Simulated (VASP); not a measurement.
# BN (F-43m) in VASP: notebook

BN is run at these levels: r2SCAN; tasks: single point.

Everything below comes from runs of VASP 6.6.1. Logs are shortened: lines on timing, memory, paths and dates and some standing lists are left out, and cuts for length are marked.

**The experiment to reproduce.**

A printed reference work, monograph reports, for a bulk crystal of BN at 300 K: band gap 6.4 eV (indirect).

How close the calculation comes is told below.

## Step 1: The cell of the first run

Symmetry: F-43m, No. 216, cubic system. The conventional cell has a = 3.610 Å, b = 3.610 Å, c = 3.610 Å, α = 90.00°, β = 90.00°, γ = 90.00°. B (site symmetry -43m) has 4 N at 1.56 Å within 2.1 Å. Within 2.1 Å of N (site symmetry -43m) lie 4 B at 1.56 Å.

## Step 2: Single point, r2SCAN

POSCAR reads:

```
BN
1.0
    0.0000000000      1.8048245542      1.8048245542
    1.8048245542      0.0000000000      1.8048245542
    1.8048245542      1.8048245542      0.0000000000
B N
1 1
Direct
    0.0000000000      0.0000000000      0.0000000000
    0.2500000000      0.2500000000      0.2500000000
```

INCAR.step1 reads:

```
ALGO     = Normal         # electronic algorithm
EDIFF    = 1E-5           # SCF threshold, eV
ENCUT    = 1460           # plane-wave cutoff, eV
GGA      = PE             # functional
GGA_COMPAT= F            
ISMEAR   = 0              # smearing method
LASPH    = T              # aspherical terms in the spheres
LCHARG   = F              # write CHGCAR
LREAL    = F              # projectors in reciprocal space
LWAVE    = T              # write WAVECAR
NBANDS   = 11             # bands
NELM     = 120            # most SCF steps
PREC     = Accurate       # precision mode
SIGMA    = 0.01           # smearing width, eV
```

INCAR.step2 reads:

```
ALGO     = Normal         # electronic algorithm
EDIFF    = 1E-6           # SCF threshold, eV
ENCUT    = 1460           # plane-wave cutoff, eV
GGA_COMPAT= F            
ISIF     = 2              # what is computed and relaxed
ISMEAR   = 0              # smearing method
ISTART   = 1            
LASPH    = T              # aspherical terms in the spheres
LCHARG   = F              # write CHGCAR
LMIXTAU  = T            
LREAL    = F              # projectors in reciprocal space
LWAVE    = F              # write WAVECAR
METAGGA  = R2SCAN         # meta-GGA
NBANDS   = 11             # bands
NELM     = 120            # most SCF steps
PREC     = Accurate       # precision mode
SIGMA    = 0.01           # smearing width, eV
```

KPOINTS reads:

```
k-points
0
Gamma
  8 8 8
```

Potentials or basis: VASP PAW PBE potentials, release 64 (B_h, N_h).

Launch:

```sh
$ cat potpaw_PBE.64/B_h/POTCAR potpaw_PBE.64/N_h/POTCAR > POTCAR
$ cp INCAR.step1 INCAR
$ mpirun -np 1 vasp_std > vasp.out
$ cp INCAR.step2 INCAR
$ mpirun -np 1 vasp_std > vasp.out
```

OUTCAR:

```text
EDIFF = 1E-6
   ENCUT = 1460
   ISIF = 2
   ISMEAR = 0
   ISTART = 1
   LASPH = T
   LREAL = F
   METAGGA = R2SCAN
   NELM = 120
   PREC = Accurate

 ion  position               nearest neighbor table
   1  0.000  0.000  0.000-
   2  0.250  0.250  0.250-

  LATTYP: Found a face centered cubic cell.
 ALAT       =     3.6096491084

  Lattice vectors:

 A1 = (   0.0000000000,   1.8048245542,   1.8048245542)
 A2 = (   1.8048245542,   0.0000000000,   1.8048245542)
 A3 = (   1.8048245542,   1.8048245542,   0.0000000000)

Analysis of symmetry for initial positions (statically):
=====================================================================
 Subroutine PRICEL returns:
 Original cell was already a primitive cell.

 Routine SETGRP: Setting up the symmetry group for a
 face centered cubic supercell.

 Subroutine GETGRP returns: Found 24 space group operations
 (whereof 24 operations were pure point group operations)
 out of a pool of 48 trial point group operations.

The static configuration has the point symmetry T_d .

Analysis of symmetry for dynamics (positions and initial velocities):
=====================================================================
 Subroutine PRICEL returns:
 Original cell was already a primitive cell.

 Routine SETGRP: Setting up the symmetry group for a
 face centered cubic supercell.

 Subroutine GETGRP returns: Found 24 space group operations
 (whereof 24 operations were pure point group operations)
 out of a pool of 48 trial point group operations.

The dynamic configuration has the point symmetry T_d .

 Subroutine INISYM returns: Found 24 space group operations
 (whereof 24 operations are pure point group operations),
 and found     1 'primitive' translations

----------------------------------------------------------------------------------------

                                     Primitive cell

  volume of cell :      11.7580

  direct lattice vectors                    reciprocal lattice vectors
     0.000000000  1.804824554  1.804824554    -0.277035238  0.277035238  0.277035238
     1.804824554  0.000000000  1.804824554     0.277035238 -0.277035238  0.277035238
     1.804824554  1.804824554  0.000000000     0.277035238  0.277035238 -0.277035238

  length of vectors
     2.552407362  2.552407362  2.552407362     0.479839108  0.479839108  0.479839108

  position of ions in fractional coordinates (direct lattice)
     0.000000000  0.000000000  0.000000000
     0.250000000  0.250000000  0.250000000

  ion indices of the primitive-cell ions
   primitive index   ion index
                 1           1
                 2           2

----------------------------------------------------------------------------------------

 KPOINTS: k-points

Automatic generation of k-mesh.
 Grid dimensions read from file:
 generate k-points for:    8    8    8

 Generating k-lattice:

  Cartesian coordinates                     Fractional coordinates (reciprocal lattice)
    -0.034629405  0.034629405  0.034629405     0.125000000  0.000000000  0.000000000
     0.034629405 -0.034629405  0.034629405     0.000000000  0.125000000  0.000000000
     0.034629405  0.034629405 -0.034629405     0.000000000  0.000000000  0.125000000

  Length of vectors
     0.059979888  0.059979888  0.059979888

  Shift w.r.t. Gamma in fractional coordinates (k-lattice)
     0.000000000  0.000000000  0.000000000

 Subroutine IBZKPT returns following result:
 ===========================================

 Found     29 irreducible k-points:

 Following reciprocal coordinates:
            Coordinates               Weight
  0.000000  0.000000  0.000000      1.000000
  0.125000  0.000000  0.000000      8.000000
  0.250000  0.000000  0.000000      8.000000
  0.375000  0.000000  0.000000      8.000000
  0.500000  0.000000  0.000000      4.000000
  0.125000  0.125000  0.000000      6.000000
[... 16 lines left out ...]
  0.500000  0.250000  0.125000     48.000000
 -0.375000  0.250000  0.125000     24.000000
 [... further k-points ...]
   k-points           NKPTS =     29   k-points in BZ     NKDIM =     29   number of bands    NBANDS=     11
   number of dos      NEDOS =    301   number of ions     NIONS =      2
   total plane-waves  NPLWV =  32768
   dimension x,y,z NGX =    32 NGY =   32 NGZ =   32
   dimension x,y,z NGXF=    64 NGYF=   64 NGZF=   64
   ions per type =               1   1
   NGX,Y,Z   is equivalent  to a cutoff of  20.84, 20.84, 20.84 a.u.
   NGXF,Y,Z  is equivalent  to a cutoff of  41.69, 41.69, 41.69 a.u.
 SYSTEM =  unknown system
   PREC   = accura    normal or accurate (medium, high low for compatibility)
   ISTART =      1    job   : 0-new  1-cont  2-samecut
   ICHARG =      0    charge: 1-file 2-atom 10-const
   ISPIN  =      1    spin polarized calculation?
   LNONCOLLINEAR =      F non collinear calculations
   LSORBIT =      F    spin-orbit coupling
   LASPH  =      T    aspherical Exc in radial PAW
   ENCUT  = 1460.0 eV 107.31 Ry   10.36 a.u.   7.95  7.95  7.95*2*pi/ulx,y,z
   NELM   =    120;   NELMIN=  2; NELMDL=  0     # of ELM steps
   EDIFF  = 0.1E-05   stopping-criterion for ELM
   LREAL  =      F    real-space projection
   EDIFFG = 0.1E-04   stopping-criterion for IOM
   NSW    =      0    number of steps for IOM
   IBRION =     -1    ionic relax: 0-MD 1-quasi-New 2-CG
   NFREE  =      0    steps in history (QN), initial steepest desc. (CG)
   ISIF   =      2    stress and relaxation
   ISYM   =      2    0-nonsym 1-usesym 2-fastsym
   POTIM  = 0.5000    time-step for ionic-motion
   TEBEG  =    0.0;   TEEND  =   0.0 temperature during run
   PSTRESS=    0.0 pullay stress
   NELECT =       8.0000    total number of electrons
   NUPDOWN=      -1.0000    fix difference up-down
   EMIN   =  10.00;   EMAX   =-10.00  energy-range for DOS
   EFERMI =   0.00;   METHOD = LEGACY
   ISMEAR =     0;   SIGMA  =   0.01  broadening in eV -4-tet -1-fermi 0-gaus
   EFERMI_NEDOS =   21; number of points for ismear=-14 and -15
   IALGO  =     38    algorithm
   IMIX   =      4    mixing-type and parameters
     AMIX     =   0.40;   BMIX     =  1.00
     AMIX_MAG =   1.60;   BMIX_MAG =  1.00
  volume/ion in A,a.u.               =       5.88        39.67
  Fermi-wavevector in a.u.,A,eV,Ry     =   1.439881  2.720980 28.208365  2.073256
  Thomas-Fermi vector in A             =   2.558687
   LORBIT       =      0    0 simple, 1 ext, 2 COOP (PROOUT), +10 PAW based schemes
   METAGGA = R2SCAN    functional components
   LHFCALC =     F    Hartree Fock is set to
   AEXX    =    0.0000 exact exchange contribution
   IVDW    =     0    specifies the selected vdW correction
   LEPSILON=     F    determine dielectric tensor
   LRPA    =     F    only Hartree local field effects (RPA)
 non-spin polarized calculation
 Gauss-broadening in eV      SIGMA  =   0.01
  energy-cutoff  :     1460.00
  volume of cell :       11.76
 maximum number of plane-waves:      1524
   NGX = 15   NGY = 15   NGZ = 15

 number of electron       8.0000000 magnetization

 Free energy of the ion-electron system (eV)
  ---------------------------------------------------
  ext. energy  EPLUGINS =         0.00000000
  ---------------------------------------------------
  free energy    TOTEN  =       -19.20374124 eV

  energy without entropy =      -19.20374124  energy(sigma->0) =      -19.20374124

 E-fermi :   9.0744     XC(G=0): -13.7800

 val. band max:        8.9855423929   @ k =   0.0000   0.0000   0.0000
 cond. band min:      13.9834070325   @ k =   0.5000   0.5000   0.0000
 fundamental gap:      4.9978646396
 Fermi energy:         9.0744483095

 k-point     1 :       0.0000    0.0000    0.0000
  band No.  band energies     occupation
      1     -12.3488      2.00000
      2       8.9855      2.00000
      3       8.9855      2.00000
      4       8.9855      2.00000
      5      18.5571      0.00000
      6      18.5571      0.00000
      7      18.5571      0.00000
      8      20.1252      0.00000
      9      35.2146      0.00000
     10      37.7429      0.00000
     11      37.7429      0.00000

 k-point     2 :       0.1250    0.0000    0.0000
  band No.  band energies     occupation
      1     -11.9554      2.00000
      2       7.0243      2.00000
      3       8.5925      2.00000
      4       8.5925      2.00000
      5      18.9437      0.00000
      6      19.1581      0.00000
      7      19.1581      0.00000
      8      21.3739      0.00000
      9      34.7103      0.00000
     10      34.7103      0.00000
     11      34.7530      0.00000

 k-point     3 :       0.2500    0.0000    0.0000
  band No.  band energies     occupation
      1     -10.8165      2.00000
      2       3.2559      2.00000
      3       7.8154      2.00000
      4       7.8154      2.00000
      5      19.3784      0.00000
      6      20.1517      0.00000
      7      20.1517      0.00000
      8      23.5886      0.00000
      9      33.6534      0.00000
     10      33.6534      0.00000
     11      33.8547      0.00000

 k-point     4 :       0.3750    0.0000    0.0000
  band No.  band energies     occupation
      1      -9.1499      2.00000
      2      -0.3317      2.00000
      3       7.1931      2.00000
      4       7.1931      2.00000
      5      19.7091      0.00000
      6      20.5091      0.00000
      7      20.5091      0.00000
      8      25.0086      0.00000
      9      33.6775      0.00000
     10      35.3675      0.00000
     11      35.3675      0.00000

 k-point     5 :       0.5000    0.0000    0.0000
  band No.  band energies     occupation
      1      -8.0334      2.00000
      2      -2.1290      2.00000
      3       6.9666      2.00000
      4       6.9666      2.00000
      5      19.8310      0.00000
      6      20.4990      0.00000
      7      20.4990      0.00000
      8      25.4460      0.00000
      9      33.9431      0.00000
     10      37.3760      0.00000
     11      37.4355      0.00000
[... 211 lines left out ...]
 k-point    21 :       0.5000    0.5000    0.0000
  band No.  band energies     occupation
      1      -6.6077      2.00000
      2      -0.3570      2.00000
      3       3.8753      2.00000
      4       3.8753      2.00000
      5      13.9834      0.00000
      6      18.8277      0.00000
      7      28.3406      0.00000
      8      28.3406      0.00000
      9      31.2619      0.00000
     10      37.9500      0.00000
     11      44.2081      0.00000

 k-point    22 :       0.3750    0.2500    0.1250
  band No.  band energies     occupation
      1      -9.8473      2.00000
      2       3.0037      2.00000
      3       4.8851      2.00000
      4       6.8806      2.00000
      5      18.2920      0.00000
      6      21.7477      0.00000
      7      22.4665      0.00000
      8      23.3185      0.00000
      9      29.6578      0.00000
     10      36.1021      0.00000
     11      37.8477      0.00000

 k-point    23 :       0.5000    0.2500    0.1250
  band No.  band energies     occupation
      1      -8.2955      2.00000
      2       0.3990      2.00000
      3       4.0211      2.00000
      4       5.9221      2.00000
      5      19.1325      0.00000
      6      21.2075      0.00000
      7      23.6829      0.00000
      8      24.7191      0.00000
      9      30.3951      0.00000
     10      35.6210      0.00000
     11      38.0771      0.00000

 k-point    24 :      -0.3750    0.2500    0.1250
  band No.  band energies     occupation
      1      -7.3085      2.00000
      2      -1.0968      2.00000
      3       3.9361      2.00000
      4       5.4042      2.00000
      5      19.3342      0.00000
      6      20.9836      0.00000
      7      24.3993      0.00000
      8      25.9512      0.00000
      9      29.6840      0.00000
     10      36.3585      0.00000
     11      38.0294      0.00000

 [... further k-points ...]

------------------------ aborting loop because EDIFF is reached ----------------------------------------

  FORCE on cell =-STRESS in cart. coord.  units (eV):
  Direction    XX          YY          ZZ          XY          YZ          ZX
  --------------------------------------------------------------------------------------
  -------------------------------------------------------------------------------------
  Total       -0.0318536     -0.0318536     -0.0318536     -0.0000000      0.0000000      0.0000000
  in kB       -4.3404392     -4.3404392     -4.3404392     -0.0000000      0.0000000      0.0000000
  external PRESSURE =      -4.3404392 kB  Pullay stress =       0.0000000 kB

 VOLUME and BASIS-vectors are now :
 -----------------------------------------------------------------------------
  energy-cutoff  :     1460.00
  volume of cell :       11.76
      direct lattice vectors                 reciprocal lattice vectors
     0.000000000  1.804824554  1.804824554    -0.277035238  0.277035238  0.277035238
     1.804824554  0.000000000  1.804824554     0.277035238 -0.277035238  0.277035238
     1.804824554  1.804824554  0.000000000     0.277035238  0.277035238 -0.277035238

 POSITION                                       TOTAL-FORCE (eV/Angst)
 -----------------------------------------------------------------------------------
      0.00000      0.00000      0.00000         0.000000      0.000000      0.000000
      0.90241      0.90241      0.90241        -0.000000     -0.000000     -0.000000
 -----------------------------------------------------------------------------------
    total drift:                               -0.000000     -0.000000     -0.000000

  FREE ENERGIE OF THE ION-ELECTRON SYSTEM (eV)
  ---------------------------------------------------
  free  energy   TOTEN  =       -19.2037412368 eV

  energy  without entropy=      -19.2037412368  energy(sigma->0) =      -19.20374124
```

Wall time 38 s (1 thread of AMD EPYC 7R13 (Zen 3), shared host); peak memory 0.15 GiB.

What came out:

```
Free energy            : -19.2037 eV
Pressure               : -0.4 GPa
Band gap on the k mesh : 5.00 eV (least direct gap 9.57 eV)
```

Caveat: the PAW data sets were made with another functional, which shifts forces and pressure a little.

## Step 3: Single point, r2SCAN

POSCAR is that of step 2.

INCAR.step1 reads:

```
PREC = Accurate
ENCUT = 1460
ISMEAR = 0
SIGMA = 0.01
LREAL = F
LASPH = T
NELM = 120
NBANDS = 11
GGA = PE
ALGO = Normal
EDIFF = 1E-5
LWAVE = T
LCHARG = F
GGA_COMPAT = F
```

INCAR.step2 reads:

```
PREC = Accurate
ENCUT = 1460
EDIFF = 1E-6
ISMEAR = 0
SIGMA = 0.01
LREAL = F
LASPH = T
NELM = 120
ALGO = Normal
ISIF = 2
LWAVE = F
LCHARG = F
METAGGA = R2SCAN
LMIXTAU = T
NBANDS = 11
ISTART = 1
GGA_COMPAT = F
```

KPOINTS reads:

```
regular mesh
0
Gamma
  4 4 4
```

Potentials or basis: VASP PAW PBE potentials, release 64 (B_h, N_h).

Launch:

```sh
$ cat potpaw_PBE.64/B_h/POTCAR potpaw_PBE.64/N_h/POTCAR > POTCAR
$ cp INCAR.step1 INCAR
$ mpirun -np 1 vasp_std > vasp.out
$ cp INCAR.step2 INCAR
$ mpirun -np 1 vasp_std > vasp.out
```

Wall time 21 s (1 thread of AMD EPYC 7R13 (Zen 3), shared host); peak memory 0.14 GiB.

It converged, with:

| Property | Result |
| --- | --- |
| Free energy | -19.1287 eV |
| Pressure | 0.2 GPa |
| Band gap on the k mesh | 4.97 eV (least direct gap 9.55 eV) |

Levels at points of the mesh, in eV from the valence-band top:
| k point | band 1 | band 2 | band 3 | band 4 | band 5 | band 6 | band 7 | band 8 |
| --- | --- | --- | --- | --- | --- | --- | --- | --- |
| (0.00, 0.00, 0.00) | -21.34 | 0.00 | 0.00 | 0.00 | 9.55 | 9.55 | 9.55 | 11.13 |
| (0.50, 0.00, 0.00) | -17.02 | -11.13 | -2.02 | -2.02 | 10.83 | 11.49 | 11.49 | 16.45 |
| (0.50, 0.50, 0.00) | -15.60 | -9.35 | -5.12 | -5.12 | 4.97 | 9.82 | 19.35 | 19.35 |

Caveat: the k points lie up to 0.75 Å⁻¹ apart; the PAW data sets were made with another functional, which shifts forces and pressure a little.

## Step 4: Against experiment

Step 2. Against the measured gap of BN, 6.4 eV (indirect; 300 K; a printed reference work, monograph), the calculated 5.00 eV is off by -1.40 eV. The value is that of r2SCAN on a finite k mesh, which can miss the band edges, without temperature or zero-point motion.
